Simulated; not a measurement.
input.yaml

```yaml
crystal:
  lattice:
    - [-2.8374014918, 2.835999354, 1.7577879534]
    - [2.835999354, -2.8374014918, 1.7577879534]
    - [2.8516167173, 2.8516167173, -1.7603559713]
  atoms:
    - { symbol: La, position: [0.0001551023, 0.9998448977, 0.0] }
    - { symbol: La, position: [0.7498448977, 0.2501551023, 0.5] }
hamiltonian:
  xc: lda
  pseudopotentials:
    kind: paw
    paw:
      La: "pseudopotentials/La.paw"
basis:
  ecutwfc: 420
  fft_grid_basis: typed
kpoints:
  mp_grid: { grid: [12, 12, 9], shift: [0, 0, 0] }
magnetization:
  spin_polarized: false
scf:
  occupations: { method: fermi_dirac, width: 0.1 }
  lower_state_search: "off"
output:
  stress: true
```

Terminal output

```
Warning: the record states the generating functional pbe (its physics header spells it `PBE`), which answers neither for hamiltonian.xc's functional nor for the lda family's — results may be inconsistent (PPs are generated against a specific XC)
Engine: dft, aarch64-unknown-linux-gnu
Pseudopotentials: kind: paw
Pseudopotential: La, paw, valence charge 11, recommended cutoff 420 eV (normal) 
Functional definition: SPW92
  exchange = slater_x
  correlation = pw_c
Crystal: 2 atoms, lattice volume = 56.862 Å³
Basis set: ecut = 420 eV, 1105 PW (Γ)
Bands: 15, of which v1, the nominal top of the filled ones, is band 11 counted from 1 (10 counted from 0)
Symmetry: 4 space group operations
Space group: C2/c (ITA 15), of the structure as read, at distance tolerance 3.8e-5 Å
k-points: 355 of 1296
Non-local potential: La, projectors of the file, l = 0: 3, l = 1: 2, l = 2: 2, l = 3: 3
PAW form: soft (Blöchl's): semilocal exchange-correlation on the pseudo side does not see the compensation charge
PAW frozen core: La, regenerated for the run's functional, and the local potential with it (the file was generated under x = pbe(κ = 0.804, μ = 0.2195149727645171), c = pbe(β = 0.06672455060314922))
PAW one-centre angular grid: La, 590 points (default); XC on 64 Gauss nodes
Initial density: superposition of atomic densities (neutral atoms: chi_scale 0, normalization atom), corrected by the library's trained network
Initial wavefunctions: pseudopotential atomic-orbital guess
Functional: x = slater, c = lda
SCF iter   1: F=—  HF=-12151.885118 eV  |F-HF|=—  |Δ(HF+E_count)|=         —  Δρ=7.41e-3  dr2=2.11e-2  ethr=1.77e-3  ⟨swp⟩=4.2  Hψ=26088  notcnv=0
SCF iter   2: F=—  HF=-12151.878915 eV  |F-HF|=—  |Δ(HF+E_count)|=   6.20e-3  Δρ=3.43e-3  dr2=4.48e-3  ethr=9.60e-5  ⟨swp⟩=2.9  Hψ=14014  notcnv=0
SCF iter   3: F=—  HF=-12151.877778 eV  |F-HF|=—  |Δ(HF+E_count)|=   1.14e-3  Δρ=7.72e-4  dr2=3.57e-4  ethr=2.04e-5  ⟨swp⟩=2.9  Hψ=10310  notcnv=0
SCF iter   4: F=—  HF=-12151.877729 eV  |F-HF|=—  |Δ(HF+E_count)|=   4.85e-5  Δρ=1.09e-4  dr2=4.78e-6  ethr=1.62e-6  ⟨swp⟩=2.2  Hψ=7205  notcnv=0
SCF iter   5: F=—  HF=-12151.877729 eV  |F-HF|=—  |Δ(HF+E_count)|=   1.75e-7  Δρ=1.80e-5  dr2=2.13e-7  ethr=2.17e-8  ⟨swp⟩=2.1  Hψ=9531  notcnv=0
SCF iter   6: F=-12151.877729 eV  HF=-12151.877729 eV  |F-HF|=4.62e-9  |Δ(HF+E_count)|=   1.17e-8  Δρ=4.48e-6  dr2=9.36e-9  ethr=4.55e-10  ⟨swp⟩=4.8  Hψ=20293  notcnv=0
SCF 1 converged in 6 iterations: F = -12151.877729 eV  dr2 = 9.36e-9
SCF converged after 6 iterations
Free energy (F): -12151.877729 eV
Harris-Foulkes:  -12151.877729 eV  (|F-HF|=4.62e-9)
Internal energy: -12151.791581 eV  (E = F + TS)
E sigma→0 (E₀):  -12151.834655 eV
Entropy (-TS):   -0.086149 eV (-43.074 meV/atom)
Fermi energy:    14.403968 eV
--- Per-component energies (eV) ---
  E_band       = -12.890963
  E_kinetic    = 398.692666
  E_local      = -531.070667  (includes V_loc(G=0)·N_el)
  E_nonlocal   = 199.614054
  E_hartree    = 177.662795
  E_xc         = -281.593080
  E_vxc        = -301.355838  (∫ρ·V_xc dr)
  E_paw        = -10488.844693  (= ΣΔE_a)
  E_vpaw       = -134.094720  (= ΣTr[D̂ρ^β])
  E_aug_tail   = -0.000000  (compensation charges beyond the density's cutoff)
  E_ewald      = -1626.898088
  E_core_change = 0.645433  (= ΣΔE_core)
  E_smearing   = -0.086149  (= −TS)
  E_closure    = -0.000000  (closes the sum)
  Σ components = -12151.877729   (vs F -12151.877729, Δ=0.00e0)
--- Stress (GPa, compression-positive) ---
        3.584579      -0.035604       0.025234
       -0.035604       3.584579       0.025234
        0.025234       0.025234       3.838336
  P = ⅓ Tr σ = 3.6692 GPa (36.692 kbar)
```

The run behind this (2 atoms in its input) needed 8.8 s of wall time on 2 threads of Arm Neoverse V1. The host was shared, and the program was a development build.
